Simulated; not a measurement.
Method: DFT PBE, scalar-relativistic, plane waves, PAW. All cells share a 420 eV cutoff and Γ-centred k meshes spaced about 0.3 Å⁻¹ or finer (0.25 for metals, 2π included). No spin polarisation.

All energies are static (0 K, no zero-point motion).

Two forms of Hf2Zr5B were relaxed alike.

1.

```
CELL_PARAMETERS angstrom
3.31228 0.00000 0.00000
-1.65614 2.86852 0.00000
0.00000 0.00000 18.12194
ATOMIC_POSITIONS crystal
Zr 0.00000 0.00000 0.77566
Zr 0.66667 0.33333 0.92465
Zr 0.33333 0.66667 0.07535
Zr 0.00000 0.00000 0.22434
Zr 0.00000 0.00000 0.50000
Hf 0.66667 0.33333 0.63982
Hf 0.33333 0.66667 0.36018
B 0.00000 0.00000 0.00000
```

2.

```
CELL_PARAMETERS angstrom
3.20268 0.00000 0.00000
-1.60134 2.77360 0.00000
0.00000 0.00000 37.28288
ATOMIC_POSITIONS crystal
Zr 0.00000 0.00000 0.81530
Zr 0.33333 0.66667 0.74518
Zr 0.33333 0.66667 0.60513
Zr 0.66667 0.33333 0.53540
Zr 0.00000 0.00000 0.67479
Zr 0.66667 0.33333 0.39487
Zr 0.33333 0.66667 0.46460
Zr 0.00000 0.00000 0.32521
Zr 0.00000 0.00000 0.18470
Zr 0.66667 0.33333 0.25482
Hf 0.00000 0.00000 0.95430
Hf 0.00000 0.00000 0.04571
Hf 0.66667 0.33333 0.11662
Hf 0.33333 0.66667 0.88338
B 0.33333 0.66667 0.00020
B 0.66667 0.33333 0.99980
```

Task: Which would you expect to be lower, and how large is the difference?

Result: Cell 2 is lower, by 90 meV/atom. Cell 1 has space group P-3m1 (No. 164), 21.5 Å³/atom and no gap on its mesh; cell 2 has space group P-3m1 (No. 164), 20.7 Å³/atom and no gap. Counting Hf or Zr atoms around B (for each partner element, those within 1.25 times its shortest distance or 1.15 times the sum of covalent radii, where it is the nearest in units of that sum or under 1.3), cell 1 and cell 2 both have B 6. Cell 2 holds B–B nets (shortest 1.85 Å); in cell 1 the shortest B–B distance is 3.31 Å. The denser one is the lower, and pressure would at first widen the difference. Both come from trial cells of a structure search.

These runs have no spin–orbit coupling, which can matter for Hf. Trial moments fell under 0.15 μB along the way in P-3m1; another start might hold them. With atoms moved at random, cell 1 and cell 2 came back.

Wall-clock times, where recorded: PBE single point (2 runs, 8 to 16 atoms), 9.6 to 47 s each on one thread; PBE cell relaxation (2 runs, 8 to 16 atoms), 69 s to 2.2 min each on one thread; PBE phonon run, 27 min on 3 threads. They ran on Intel Xeon 6975P-C (Granite Rapids). Launch command of the longest: `dft run input.yaml --threads 3 --pin off --max-ram 7680MiB --backend cpu --events-out ev --progress --plain --runs-dir out`. Each time covers all that its run computed. The hosts were shared, and the program was a development build.
